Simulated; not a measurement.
**LaNi₂P₂ (ThCr2Si2-type structure)**

Computed with an electronic-structure code (plane waves, PAW, 420 eV cutoff): PBE, scalar-relativistic, collinear spin, Γ-centred 10×10×10 mesh, 0.05 eV Gaussian smearing; PAW files: the program's generated set soft_2.

```
La Ni P
1.0
    -2.00371    2.00371    4.83992
     2.00371   -2.00371    4.83992
     2.00371    2.00371   -4.83992
La Ni P
1 2 2
Direct
  0.00000 0.00000 0.00000
  0.75000 0.25000 0.50000
  0.25000 0.75000 0.50000
  0.36860 0.36860 0.00000
  0.63140 0.63140 0.00000
```

The start was a prototype's sites filled with these elements; the Crystallography Open Database holds the compound in this structure.

Magnetic state: non-magnetic, site spin moments none.

The cell is relaxed to zero pressure at this level.

The cell has space group I4/mmm (read at 0.01 Å). In it the stress is 0.02, 0.02, 0.00, 0.00, 0.00, 0.00 GPa and the largest force component 0.000 eV/Å. Each change below starts from this cell, without further relaxation. Stress is in GPa, positive in compression, in the order xx, yy, zz, yz, xz, xy; energies are counted from the cell above and are free energies with the smearing's entropy, which match forces and stress in a metal.

Q: One atom was moved along a Cartesian axis, and these forces appeared. Which atom, and about how far?
```
atom  Fx (eV/Å)      Fy      Fz
 La1      0.000  -0.803   0.000
 Ni2      0.000   0.095   0.008
 Ni3      0.000   0.095  -0.008
  P4      0.000   0.307  -0.037
  P5      0.000   0.307   0.037
```

A: Atom 1 (La) is moved by 0.12 Å along y; the energy changes by 48.1 meV per cell.

Q: One atom was moved along a Cartesian axis, and these forces appeared. Which atom, and about how far?
| atom | Fx (eV/Å) | Fy | Fz |
| --- | --- | --- | --- |
| La1 | 0.000 | 0.016 | 0.000 |
| Ni2 | 0.000 | -0.097 | -0.003 |
| Ni3 | 0.000 | -0.001 | 0.000 |
| P4 | 0.000 | 0.092 | 0.003 |
| P5 | 0.000 | -0.009 | 0.001 |

A: Atom 2 (Ni) is moved by 0.02 Å along y; the energy changes by 1.0 meV per cell.

Q: What stress follows from an engineering strain of 3 % in xz, atoms carried along?

A: 0.26, 0.09, 0.16, 0.00, -3.05, 0.00 GPa; the energy changes by 22.2 meV per cell.
```tsv
atom	Fx (eV/Å)	Fy	Fz
La1	0.000	0.000	0.000
Ni2	-0.055	0.000	0.008
Ni3	0.055	0.000	-0.008
P4	-0.050	0.000	0.009
P5	0.050	0.000	-0.009
```
The change of the stress over the strain gives a clamped-atom stiffness of about 102 GPa for this component.
In a harmonic crystal the energy would rise by V(½Cε² − σ₀ε), with σ₀ the stress of the unstrained cell, = 22.2 meV, which matches.

Q: What stress follows from an engineering strain of 1 % in xx, atoms carried along?

A: -2.39, -0.73, -0.95, 0.00, 0.00, 0.00 GPa; the energy changes by 5.8 meV per cell.
```
atom  Fx (eV/Å)     Fy      Fz
 La1      0.000  0.000   0.000
 Ni2      0.000  0.000  -0.001
 Ni3      0.000  0.000   0.001
  P4      0.000  0.000  -0.042
  P5      0.000  0.000   0.042
```
The change of the stress over the strain gives a clamped-atom stiffness of about 240 GPa for this component, a secant value that lies under the elastic constant in tension and over it in compression, by several per cent for each per cent of strain.
In a harmonic crystal the energy would rise by V(½Cε² − σ₀ε), with σ₀ the stress of the unstrained cell, = 5.8 meV, which matches.

Scalar-relativistic only: spin–orbit splittings of the heavy atoms' levels are missing.

The force pattern after the Ni displacement reflects the directional Ni-P bonding. Moving Ni2 along y stretches or compresses its bonds to P4, which takes up 0.092 eV/Å. The bonds to P5 lie perpendicular to the motion, and P5 barely responds. The near-zero force on Ni3 suggests weak direct Ni-Ni coupling for this displacement, although metal-metal interactions may still matter for the electronic structure.

La is not a loosely held guest: its restoring force per unit displacement exceeds that of Ni. This probably reflects the summed electrostatic and short-range repulsive forces from its many neighbours, mainly P, rather than stronger individual covalent bonds.

Under in-plane tension, the forces on P point towards the adjacent Ni planes, as expected if the layer thins to recover its Ni-P bond lengths. Letting the atoms relax would therefore lower the 240 GPa stiffness. These few distortions do not establish dynamical stability, which requires phonons across the Brillouin zone.

Cost: 5 timed runs behind this (inputs of 5 atoms) took 29 to 49 s of wall time each (median 49 s), on 4 threads of Arm Neoverse V2. Launch command: `dft run input.yaml --threads 4 --pin off --max-ram 8192MiB --backend cpu --events-out ev --progress --plain --runs-dir out`. The hosts were shared, and the program was a development build.
